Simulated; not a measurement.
Write the native input for the program that does the following.

```
Task                : single point
Functional          : r2SCAN0
Potentials or basis : built-in PAW
Cutoff              : 500 eV (not typed: the program's choice for these potentials)
k mesh              : 6 × 6 × 6
Occupations         : fermi-dirac, width 0.05 eV
Spin                : no spin polarisation
```

BPt:

```
B Pt
1.0
    -1.61132    1.61132    2.25163
     1.61132   -1.61132    2.25163
     1.61132    1.61132   -2.25163
B Pt
1 1
Direct
  0.50000 0.50000 0.00000
  0.00000 0.00000 0.00000
```

The cell was built by a generator and needn't be a form met in nature.

The input as run:

input

```
crystal:
  lattice:
    - [-1.61131955, 1.61131955, 2.25162652]
    - [1.61131955, -1.61131955, 2.25162652]
    - [1.61131955, 1.61131955, -2.25162652]
  atoms:
    - { symbol: B, position: [0.5, 0.5, 0.0] }
    - { symbol: Pt, position: [0.0, 0.0, 0.0] }
hamiltonian:
  xc: r2scan0
  pseudopotentials: { kind: paw }
kpoints:
  mp_grid: { grid: [6, 6, 6] }
scf:
  occupations: { method: fermi_dirac, width: 0.05 }
output:
  forces: true
  stress: true
  eigenvalues: true
  write_density: true
  write_potential: true
  elf: true
  volumetric_format: npy
```

It gave:

```yaml
Pressure: -10.1 GPa
Band_gap_on_the_k_mesh: none (metal or under the smearing width)
```

Caveat: the k mesh is coarse (spacing up to 0.46 Å⁻¹), so the values aren't converged, least of all with exact exchange; the PAW data sets come from PBE, with cores solved anew for the run's functional, which leaves a small shift of forces and pressure; the thresholds are loose for stress.

Run time: 99 s on 1 × NVIDIA H100 80GB HBM3 with 2 threads of AMD EPYC 7R13 Processor (Zen 3), with other jobs on the host, peak memory 1.9 GiB.
